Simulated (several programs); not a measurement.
**Many methods on one cell: SnSSe (Janus 2H monolayer)**

SnSSe as a Janus 2H monolayer, relaxed with r2SCAN in the unnamed code, was computed with several methods. In-plane lattice: a = 3.673 Å, b = 3.673 Å, γ = 120.0°; thickness between the outer nuclei 3.30 Å. Sn is surrounded by 3 S at 2.64 Å and 3 Se at 2.74 Å; S is surrounded by 3 Sn at 2.64 Å; Se is surrounded by 3 Sn at 2.74 Å. The calculation is spin-unpolarised, and the structure need not be a phase that has been made.

```
CELL_PARAMETERS angstrom
3.67260 0.00000 0.00000
-1.83630 3.18057 0.00000
0.00000 0.00000 30.32932
ATOMIC_POSITIONS crystal
Sn 0.33333 0.66667 0.29843
S 0.66667 0.33333 0.35036
Se 0.66667 0.33333 0.24143
```
Two periodic directions, a and b.

Gaps and times are for a single point on this cell. Times are rough, from shared hosts (Arm Neoverse V2). PM6 (MOPAC), PM7 (MOPAC), GFN1-xTB (tblite), GFN2-xTB (tblite) treat a cluster of cells at its zone centre, which samples few k points: where these miss a band edge, the gap comes out too large for that reason alone. Gaps from k meshes are read at a limited set of points (mesh, symmetry points, PBE's band edges), so each method's own least gap may be somewhat smaller. xTB and the PM methods were fitted mostly to molecules, and can miss a solid's gap by electronvolts. Minimal bases can be far off for gaps. Times of the plane-wave ladder aren't listed, since it ran on unlike processors and cards. GLLB-SC's gap includes the derivative discontinuity. d marks a direct gap, i an indirect one (no mark: not told apart).

| method | kind | gap (eV) | atoms computed | processor time |
| --- | --- | --- | --- | --- |
| PM7 (MOPAC) | semi-empirical | 4.55 | cluster | – |
| PM6 (MOPAC) | semi-empirical | 4.75 | cluster | – |
| GFN1-xTB (tblite) | tight binding | 0.69 | cluster | – |
| GFN2-xTB (tblite) | tight binding | 0.09 | cluster | – |
| light PBE (260 eV and a coarse mesh) | light plane-wave | 0.22 i | 3 | 4.4 s |
| PBE/single zeta (GPAW) | small basis | 0.43 i | 3 | – |
| PBE | semilocal | 0.23 i | 3 | – |
| LDA | semilocal | 0.10 i | 3 | – |
| r2SCAN | semilocal | 0.48 i | 3 | – |
| PBE+SOC | semilocal | 0.10 i | 3 | – |
| HSE06 | hybrid | 0.84 i | 3 | – |
| PBE0 | hybrid | 1.53 i | 3 | – |
| GLLB-SC (GPAW) | model potential | 0.70 | 3 | – |

Against HSE06 (0.84 eV) and with closed or daggered gaps left aside, the nearest gap at the points sampled is that of GLLB-SC (GPAW) (-0.14 eV) and the farthest that of PM6 (MOPAC) (+3.91 eV). HSE06 is only a yardstick of convenience, and nearness to it can be luck.

Only the rows marked +SOC include spin-orbit coupling.
